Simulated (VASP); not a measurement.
# SiC in VASP: one cell, several levels of theory

What does VASP give for SiC (zincblende), the cell held fixed? Runs: PBE, r2SCAN. The results are then set beside those of the unnamed code for the same cell.

Code: VASP 6.6.1. PAW datasets, plane waves. Computed at 0 K without zero-point motion; spin polarisation is off.

**The experiment to reproduce.**

A printed reference work, data compilation reports, for a bulk crystal of SiC at 2 K: band gap 2.417 ± 0.001 eV (indirect).

How close the calculation comes is told below.

## (1) Starting point

The cell comes from an earlier relaxation with r2SCAN in another program.

The symmetry is F-43m (No. 216, cubic); conventional cell a = 4.356 Å, 10.33 Å³ an atom. Around Si lie 4 C at 1.89 Å; around C lie 4 Si at 1.89 Å.

As a file:

```
CELL_PARAMETERS angstrom
0.00000 2.17805 2.17805
2.17805 0.00000 2.17805
2.17805 2.17805 0.00000
ATOMIC_POSITIONS crystal
Si 0.00000 0.00000 0.00000
C 0.25000 0.25000 0.25000
```

## (2) Single point with PBE

File INCAR:

```
ENCUT = 520.000000
SIGMA = 0.020000
EDIFF = 1.00e-07
GGA = PE
PREC = Accurate
IBRION = -1
ISIF = 2
ISMEAR = -1
NBANDS = 11
NELM = 120
NSW = 0
LASPH = .TRUE.
LCHARG = .TRUE.
LELF = .TRUE.
LWAVE = .FALSE.
LREAL = .FALSE.
```

File KPOINTS:

```
KPOINTS created by Atomic Simulation Environment
0
Gamma
10 10 10
0 0 0
```

File KPOINTS_OPT:

```
special points
7
Reciprocal
0.0000000000 0.0000000000 0.0000000000 1
-0.5000000000 -0.5000000000 0.0000000000 1
-0.3750000000 -0.3750000000 0.2500000000 1
-0.3750000000 0.0000000000 0.3750000000 1
0.0000000000 0.0000000000 0.5000000000 1
-0.5000000000 -0.2500000000 0.2500000000 1
0.0000000000 0.5000000000 0.5000000000 1
```

File POSCAR:

```
Si C
 1.0000000000000000
     0.0000000000000000    2.1780523510378273    2.1780523510378273
     2.1780523510378273    0.0000000000000000    2.1780523510378273
     2.1780523510378273    2.1780523510378273    0.0000000000000000
 Si  C
   1   1
Cartesian
  0.0000000000000000  0.0000000000000000 -0.0000000000000000
  1.0890261755189137  1.0890261755189137  1.0890261755189137
```

Potentials: the recommended PBE PAW datasets, 8 valence electrons in the neutral cell.

The run is started by

```
> mpirun -np 1 vasp_std
```

Printed to the terminal (iteration lines stand in OSZICAR):

```text
POSCAR found type information on POSCAR SiC
 POSCAR found :  2 types and       2 ions
 LDA part: xc-table for (Slater+PW92), standard interpolation
 POSCAR, INCAR and KPOINTS ok, starting setup
 FFT: planning ... GRIDC
 FFT: planning ... GRID_SOFT
 FFT: planning ... GRID
 WAVECAR not read
 entering main loop
 Start KPOINTS_OPT (optional k-point list driver)
k-point batch [1-7\7]
```

OSZICAR:

```text
N       E                     dE             d eps       ncg     rms          rms(c)
DAV:   1     0.284984850472E+01    0.28498E+01   -0.41119E+03  1082   0.623E+02
DAV:   2    -0.163748862769E+02   -0.19225E+02   -0.18505E+02  1339   0.109E+02
DAV:   3    -0.169137513956E+02   -0.53887E+00   -0.53807E+00  1280   0.151E+01
DAV:   4    -0.169157626591E+02   -0.20113E-02   -0.20112E-02  1177   0.119E+00
DAV:   5    -0.169157716897E+02   -0.90307E-05   -0.90306E-05  1290   0.740E-02    0.882E+00
DAV:   6    -0.151144827984E+02    0.18013E+01   -0.64948E+00  1151   0.114E+01    0.392E+00
DAV:   7    -0.150646753027E+02    0.49807E-01   -0.38820E-01  1229   0.356E+00    0.179E+00
DAV:   8    -0.150569308953E+02    0.77444E-02   -0.20448E-02  1175   0.950E-01    0.172E-01
DAV:   9    -0.150570279209E+02   -0.97026E-04   -0.16650E-03  1255   0.232E-01    0.113E-01
DAV:  10    -0.150571384415E+02   -0.11052E-03   -0.24123E-04  1175   0.943E-02    0.266E-02
DAV:  11    -0.150571406790E+02   -0.22374E-05   -0.42981E-05  1232   0.341E-02    0.704E-03
DAV:  12    -0.150571410887E+02   -0.40975E-06   -0.20213E-06  1181   0.845E-03    0.114E-03
DAV:  13    -0.150571411170E+02   -0.28282E-07   -0.98513E-08  1098   0.213E-03
   1 F= -.15057141E+02 E0= -.15057141E+02  d E =-.538970E-12
       N       E                     dE             ncg
DAV:   1     0.532126451532E+03   -0.20589E+04      162
DAV:   2     0.394582024659E+03   -0.13754E+03      221
DAV:   3     0.391156854953E+03   -0.34252E+01      196
DAV:   4     0.391145528441E+03   -0.11327E-01      189
DAV:   5     0.391145478325E+03   -0.50115E-04      187
DAV:   6     0.391145477996E+03   -0.32940E-06      200
DAV:   7     0.391145477994E+03   -0.22088E-08      187
```

The lines after F= are the extra pass for the points of KPOINTS_OPT, at fixed density; their E is not a total energy.

Parts of OUTCAR:

```text
k-points           NKPTS =     47   k-points in BZ     NKDIM =     47   number of bands    NBANDS=     11

   NELECT =       8.0000    total number of electrons

   dimension x,y,z NGX =    24 NGY =   24 NGZ =   24
   dimension x,y,z NGXF=    48 NGYF=   48 NGZF=   48

  energy-cutoff  :      520.00
  volume of cell :       20.66
      direct lattice vectors                 reciprocal lattice vectors
     0.000000000  2.178052351  2.178052351    -0.229562894  0.229562894  0.229562894
     2.178052351  0.000000000  2.178052351     0.229562894 -0.229562894  0.229562894
     2.178052351  2.178052351  0.000000000     0.229562894  0.229562894 -0.229562894

 k-points in reciprocal lattice and weights: KPOINTS created by Atomic Simulation Env
   0.00000000  0.00000000  0.00000000       0.001
   0.10000000  0.00000000  0.00000000       0.008
   0.20000000  0.00000000  0.00000000       0.008
   0.30000000  0.00000000  0.00000000       0.008
   0.40000000  0.00000000  0.00000000       0.008
   0.50000000  0.00000000  0.00000000       0.004
   0.10000000  0.10000000  0.00000000       0.006
   0.20000000  0.10000000  0.00000000       0.024
[... 39 more k-points ...]

 E-fermi :   8.5709

 k-point     1 :       0.0000    0.0000    0.0000
  band No.  band energies     occupation
      1      -7.2919      2.00000
      2       8.1216      2.00000
      3       8.1216      2.00000
      4       8.1216      2.00000
      5      14.3709      0.00000
      6      15.4381      0.00000
      7      15.4381      0.00000
      8      15.4381      0.00000
      9      22.6358      0.00000
     10      22.6358      0.00000
     11      24.6227      0.00000

 k-point     2 :       0.1000    0.0000    0.0000
  band No.  band energies     occupation
      1      -7.0963      2.00000
      2       7.1130      2.00000
      3       7.9879      2.00000
      4       7.9879      2.00000
      5      14.6301      0.00000
      6      15.6815      0.00000
      7      15.6815      0.00000
      8      15.7145      0.00000
      9      21.6884      0.00000
     10      21.6884      0.00000
     11      24.4171      0.00000

 k-point     3 :       0.2000    0.0000    0.0000
  band No.  band energies     occupation
      1      -6.5183      2.00000
      2       4.9927      2.00000
      3       7.6811      2.00000
      4       7.6811      2.00000
      5      14.3383      0.00000
      6      16.0406      0.00000
      7      16.0406      0.00000
      8      16.9170      0.00000
      9      21.0244      0.00000
     10      21.0244      0.00000
     11      23.5282      0.00000

 k-point     4 :       0.3000    0.0000    0.0000
  band No.  band energies     occupation
      1      -5.5936      2.00000
      2       2.6788      2.00000
      3       7.3650      2.00000
      4       7.3650      2.00000
      5      13.9290      0.00000
      6      15.9011      0.00000
      7      15.9011      0.00000
      8      17.8882      0.00000
      9      21.8477      0.00000
     10      21.8477      0.00000
     11      23.2661      0.00000

 k-point     5 :       0.4000    0.0000    0.0000
  band No.  band energies     occupation
      1      -4.4495      2.00000
      2       0.6234      2.00000
      3       7.1462      2.00000
      4       7.1462      2.00000
      5      13.6585      0.00000
      6      15.5223      0.00000
      7      15.5223      0.00000
      8      18.1770      0.00000
      9      23.7779      0.00000
     10      23.7779      0.00000
     11      23.8629      0.00000

 k-point     6 :       0.5000    0.0000    0.0000
  band No.  band energies     occupation
      1      -3.7209      2.00000
      2      -0.4197      2.00000
      3       7.0696      2.00000
      4       7.0696      2.00000
      5      13.5676      0.00000
      6      15.3541      0.00000
      7      15.3541      0.00000
      8      18.1833      0.00000
      9      24.3363      0.00000
     10      25.3687      0.00000
     11      25.3687      0.00000

 k-point     7 :       0.1000    0.1000    0.0000
  band No.  band energies     occupation
      1      -7.0311      2.00000
      2       7.3670      2.00000
      3       7.6486      2.00000
      4       7.6486      2.00000
      5      14.6099      0.00000
      6      15.1722      0.00000
      7      16.1441      0.00000
      8      16.1441      0.00000
      9      20.2673      0.00000
     10      22.9300      0.00000
     11      25.6091      0.00000

 k-point     8 :       0.2000    0.1000    0.0000
  band No.  band energies     occupation
      1      -6.5802      2.00000
      2       5.7133      2.00000
      3       7.2188      2.00000
      4       7.4985      2.00000
      5      14.2639      0.00000
      6      15.5425      0.00000
      7      16.7550      0.00000
      8      16.7682      0.00000
      9      19.5496      0.00000
     10      22.6277      0.00000
     11      25.0593      0.00000

 k-point     9 :       0.3000    0.1000    0.0000
  band No.  band energies     occupation
      1      -5.7682      2.00000
      2       3.5093      2.00000
      3       6.8800      2.00000
      4       7.1283      2.00000
      5      13.9754      0.00000
      6      15.7513      0.00000
      7      16.8666      0.00000
      8      17.1113      0.00000
      9      20.4283      0.00000
     10      23.0401      0.00000
     11      24.4184      0.00000

 k-point    10 :       0.4000    0.1000    0.0000
  band No.  band energies     occupation
      1      -4.6768      2.00000
      2       1.3755      2.00000
      3       6.6830      2.00000
      4       6.7252      2.00000
      5      13.7334      0.00000
      6      15.3617      0.00000
      7      16.4284      0.00000
      8      18.1935      0.00000
      9      21.6149      0.00000
     10      24.5994      0.00000
     11      24.7149      0.00000

 k-point    11 :       0.5000    0.1000    0.0000
  band No.  band energies     occupation
      1      -3.6774      2.00000
      2      -0.1261      2.00000
      3       6.3225      2.00000
      4       6.7798      2.00000
      5      13.7156      0.00000
      6      15.1005      0.00000
      7      15.9872      0.00000
      8      18.8536      0.00000
      9      23.0720      0.00000
     10      25.3409      0.00000
     11      25.3810      0.00000

[... the tables of k-points 12 to 47 left out ...]

  Total        0.4521815      0.4521815      0.4521815      0.0000000     -0.0000000      0.0000000
  in kB       35.0581059     35.0581059     35.0581059      0.0000000     -0.0000000      0.0000000
  external PRESSURE =      35.0581059 kB  Pullay stress =       0.0000000 kB

 POSITION                                       TOTAL-FORCE (eV/Angst)
 -----------------------------------------------------------------------------------
      0.00000      0.00000      0.00000         0.000000      0.000000      0.000000
      1.08903      1.08903      1.08903        -0.000000     -0.000000     -0.000000
 -----------------------------------------------------------------------------------
    total drift:                                0.000000      0.000000      0.000000

  FREE ENERGIE OF THE ION-ELECTRON SYSTEM (eV)
  ---------------------------------------------------
  free  energy   TOTEN  =       -15.0571411170 eV

  energy  without entropy=      -15.0571411170  energy(sigma->0) =      -15.05714112
```

Hardware: 1 MPI rank of Intel Xeon Platinum 8488C, shared host.

The levels at the points of KPOINTS_OPT are read from vasprun.xml.

Band energies at the special points (eV, zero at the top of v, the last band that the electrons fill by count):

| point | v−1 | v | c | c+1 |
| --- | --- | --- | --- | --- |
| Γ | 0.00 | 0.00 | 6.25 | 7.32 |
| X | -3.19 | -3.19 | 1.36 | 4.33 |
| U | -5.55 | -2.60 | 3.11 | 7.78 |
| K | -5.55 | -2.60 | 3.11 | 7.78 |
| L | -1.05 | -1.05 | 5.45 | 7.23 |
| W | -4.99 | -4.69 | 5.21 | 9.46 |

Gap with PBE: 1.36 eV, valence top at Γ, conduction bottom at X. Least direct gap: 4.54 eV. The pressure is 3.51 GPa; the forces vanish within 0.01 eV/Å.

Axes a, b and c in the maps are those of this run's conventional cell (a, b, c = 4.356, 4.356, 4.356 Å).

Density in a lattice plane of the grid's cell (edges 4.36 and 4.36 Å, at 0.000 of the third edge), which holds Si.

Ten even steps from '0' (-0.18 e/Å³) to '9' (0.44 e/Å³):
```
236898765443334456789863
568998765544444556789986
889999876554445567899998
888999877665556677899988
777888888877777888888877
556677899988888999877665
445567899998889999876554
444556789986568998765544
334456789863236898765443
334456788741014788765443
334456789863236898765443
444556789986568998765544
445567899998889999876554
556677899988888999877665
777888888877777888888877
888999877665556677899988
889999876554445567899998
568998765544444556789986
236898765443334456789863
014788765443334456788741
```
Columns run along the first of these edges and rows up along the second, over one cell in 24 and 20 even steps from the bottom left corner. Atoms in the plane (fractional): Si at (0.00, 0.00), Si at (0.50, 0.50).

ELF in the same plane.

Ten even steps from ' ' (0.02) to '@' (0.73):
```
  ..--++****++--::              ::--++****++--..
::--**%%%%%%**++--..          ..--++**%%%%%%**--
==++##@@@@@@%%**==--::......::--==**%%@@@@@@##++
++**##@@@@@@%%##**++==--::--==++**##%%@@@@@@##**
====**##%%%%%%%%%%##**++==++**##%%%%%%%%%%##**==
::--==++**##%%@@@@@@##**++**##@@@@@@%%##**++==--
....::--==**%%@@@@@@##++==++##@@@@@@%%**==--::..
      ..--++**%%%%%%**--::--**%%%%%%**++--..    
        ::--++****++--..  ..--++****++--::      
        ..::==++==--..      ..--==++==::..      
        ::--++****++--..  ..--++****++--::      
      ..--++**%%%%%%**--::--**%%%%%%**++--..    
....::--==**%%@@@@@@##++==++##@@@@@@%%**==--::..
::--==++**##%%@@@@@@##**++**##@@@@@@%%##**++==--
==++**##%%%%%%%%%%##**======**##%%%%%%%%%%##**++
++**##@@@@@@%%##**++==--::--==++**##%%@@@@@@##**
==++##@@@@@@%%**==--::......::--==**%%@@@@@@##++
::--**%%%%%%**++--..          ..--++**%%%%%%**--
  ..--++****++--::              ::--++****++--..
    ..--==++==::..              ..::==++==--..  
```
Columns run along the first of these edges and rows up along the second, over one cell in 24 and 20 even steps from the bottom left corner. Atoms in the plane (fractional): Si at (0.00, 0.00), Si at (0.50, 0.50).

Both are smooth fields of the valence electrons: close to the nuclei they are not physical.

Outside the cores ELF peaks at 0.93 on the C–Si line, 0.9 Å from C.

[end of part 1 of 2]

Wall-clock times with 2 atoms in the input: PBE single point, 11 s; r2SCAN single point, 26 s. They ran on one MPI rank of Intel Xeon Platinum 8488C. The times give a sense of scale, and aren't a controlled comparison. The machines were shared with other jobs, which can slow a run.
